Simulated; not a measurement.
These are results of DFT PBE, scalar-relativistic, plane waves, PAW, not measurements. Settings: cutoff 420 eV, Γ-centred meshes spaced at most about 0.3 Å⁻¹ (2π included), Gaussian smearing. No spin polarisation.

All energies are static (0 K, no zero-point motion).

Question: Which of these relaxed structures of Al3In2N5 is the lowest in energy?
A.

```xyz
10
Lattice="1.5288 0.8826 12.6636 -1.5288 0.8826 12.6636 0.0000 -1.7653 12.6636" Properties=species:S:1:pos:R:3 pbc="T T T"
Al    0.0000    0.0000    0.0000
Al    0.0000    0.0000    7.4989
Al    0.0000    0.0000   30.4919
In    0.0000    0.0000   15.2472
In    0.0000    0.0000   22.7437
N     0.0000    0.0000    4.0569
N     0.0000    0.0000   26.4394
N     0.0000    0.0000   11.5514
N     0.0000    0.0000   33.9339
N     0.0000    0.0000   18.9954
```

B.

```xyz
10
Lattice="-1.6417 1.6417 11.6847 1.6417 -1.6417 11.6847 1.6417 1.6417 -11.6847" Properties=species:S:1:pos:R:3 pbc="T T T"
Al    0.0000    0.0000   16.4974
Al    0.0000    0.0000    6.8719
Al    0.0000    0.0000   11.6847
In    0.0000    0.0000   20.9609
In    0.0000    0.0000    2.4084
N     1.6417    0.0000    5.8423
N     0.0000    1.6417    7.8791
N     1.6417    0.0000   10.6750
N     1.6417    0.0000    1.0096
N     0.0000    1.6417    3.8056
```

C.

```xyz
10
Lattice="-1.5534 1.5534 10.9182 1.5534 -1.5534 10.9182 1.5534 1.5534 -10.9182" Properties=species:S:1:pos:R:3 pbc="T T T"
Al    0.0000    0.0000    0.0000
Al    0.0000    0.0000    4.4633
Al    0.0000    0.0000   17.3732
In    0.0000    0.0000   13.1707
In    0.0000    0.0000    8.6658
N     0.0000    0.0000    2.2447
N     0.0000    0.0000   15.4260
N     0.0000    0.0000    6.4105
N     0.0000    0.0000   19.5918
N     0.0000    0.0000   10.9182
```

Answer: B. The next of these, A, lies 262 meV/atom higher. Forms: B I-4m2; A R-3m; C I4/mmm. Counting N atoms around Al and In (those within 1.25 times the shortest such distance or 1.15 times the sum of covalent radii, 1.27 where that leaves under three; a plus sign parts nearer from farther groups; a slash parts the counts of unlike sites): B has Al 4, In 4; A has Al 6, In 6; C has Al 1+5/6, In 6. All come from invented guesses. Shaken at random and relaxed again, A came back.

Cells without such a test can be saddle points. Some candidate types were left out of the draw beforehand, so a known form may be missing.
